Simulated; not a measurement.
**Trial structures of GeSbTe3: starts and ends**

These are results of DFT PBE, scalar-relativistic, plane waves, PAW, not measurements. Settings: cutoff 420 eV, Γ-centred meshes spaced at most about 0.3 Å⁻¹, and about 0.25 Å⁻¹ or finer for metals (2π included), Gaussian smearing. No spin polarisation in the final relaxations.

Each guess was relaxed in cell and atoms at zero pressure, within the symmetry of its start. These are static total energies at zero pressure. Coordination counts all near atoms (for each partner element, those within 1.25 times its shortest distance or 1.15 times the sum of covalent radii, where it is the nearest in units of that sum or under 1.3; a plus sign parts groups by distance over the sum of covalent radii; the shortest distance is added where it exceeds 1.18 times the sum of covalent radii; a slash parts the counts of unlike sites).

```
guess     made from  start group  V start (Å³/atom)                 end group  V end (Å³/atom)          coordination at the end  gap on mesh (eV)  E over the lowest end (meV/atom)
    1   NdBPt3 type         P4mm               29.1                      P4mm             33.5               Ge 5, Sb 4, Te 5/6                 0                                62
    2   random cell       P4/mmm               32.0                    P4/mmm             42.8               Ge 2, Sb 4, Te 4/6                 0                               396
    3   RbTaO3 type        Pm-3m               24.8  Pm-3m (cubic perovskite)             37.3     Ge 12 from 4.0 Å, Sb 6, Te 2                 0                               514
    4   random cell       P6/mmm               36.0                         ?                ?                                ?                 ?                                 ?
    5   random cell       P4/mmm               29.2                    P4/mmm             32.2  Ge 8 from 3.3 Å, Sb 6, Te 4/2+4                 0                                 0
    6  GaNi3As type        P-6m2               27.9                     P-6m2             38.6  Ge 6 from 3.2 Å, Sb 3, Te 3/1+3                 0                               145
    7   HfPbO3 type        Pm-3m               28.2  Pm-3m (cubic perovskite)             31.3     Ge 6, Sb 12 from 3.8 Å, Te 2                 0                               312
```

Guess 4 as it starts:

```xyz
5
Lattice="6.0258 0.0000 0.0000 -3.0129 5.2185 0.0000 0.0000 0.0000 5.7319" Properties=species:S:1:pos:R:3 pbc="T T T"
Ge    0.0000    0.0000    2.8660
Sb    0.0000    0.0000    0.0000
Te    3.0129    0.0000    0.0000
Te   -1.5064    2.6092    0.0000
Te    1.5064    2.6092    0.0000
```

Task: Fill in the missing row: what does this guess relax into, and where does it rank?

Result: It ends in space group P6/mmm (No. 191), with a = 6.425 Å, c = 5.537 Å, 39.6 Å³/atom and no gap. It lies 0.41 eV/atom over the lowest end, above guess 2 and below guess 3. Counting all near atoms, this end has Ge 2, Sb 8, Te 6 and the lowest (guess 5) has Ge 8 from 3.3 Å, Sb 6, Te 4/2+4. The lowest (guess 5) holds Te–Te pairs (shortest 2.99 Å); in this end the shortest Te–Te distance is 3.21 Å, near bonding range too.

```
Ge Sb Te
1.0
     6.42533    0.00000    0.00000
    -3.21267    5.56450    0.00000
     0.00000    0.00000    5.53729
Ge Sb Te
1 1 3
Cartesian
  0.0000 0.0000 2.7686
  0.0000 0.0000 0.0000
  3.2127 0.0000 0.0000
  -1.6063 2.7823 0.0000
  1.6063 2.7823 0.0000
```

Formation energies are uncorrected and refer to the elements' standard structures at the same level.

Task: Is the lowest end bound against the elements?

Result: No: its formation energy is +0.17 eV/atom. A positive value: parting into the elements would lower its energy.

Weakly bound directions are ill-defined at this level, which has no dispersion term (P4mm, P-6m2), and this can change margins and order among such cells. Spin–orbit coupling, which can matter for Sb and Te, is left out. In P4/mmm at 32.2 Å³/atom, P4mm, P-6m2, Pm-3m at 31.3 Å³/atom, P4/mmm at 42.8 Å³/atom and others an odd number of electrons in the primitive cell allows no gap without spin; a larger cell or a magnetic state could open one. A magnetic state wasn't ruled out in cells without spin, among them P4/mmm at 32.2 Å³/atom, P4mm, P-6m2, Pm-3m at 31.3 Å³/atom, P4/mmm at 42.8 Å³/atom and others. The reference form of Te is held partly by dispersion forces, which this level lacks. Cells relaxed within their symmetry can be saddle points. A lower structure may well exist outside this small set. Some types were kept out of the candidates beforehand, so the set may lack a known form.

Run times: 7 of the runs behind this (PBE cell relaxation; inputs of 5 atoms) needed 47 s to 8.3 min of wall time each (median 1.8 min), on one thread of Intel Xeon at 2.7 GHz. Launch command: `dft run input.yaml --threads 1 --pin off --max-ram 2560MiB --backend cpu --events-out ev --progress --plain --runs-dir out`. The hosts were shared, so the times are rough. The program was a development build.
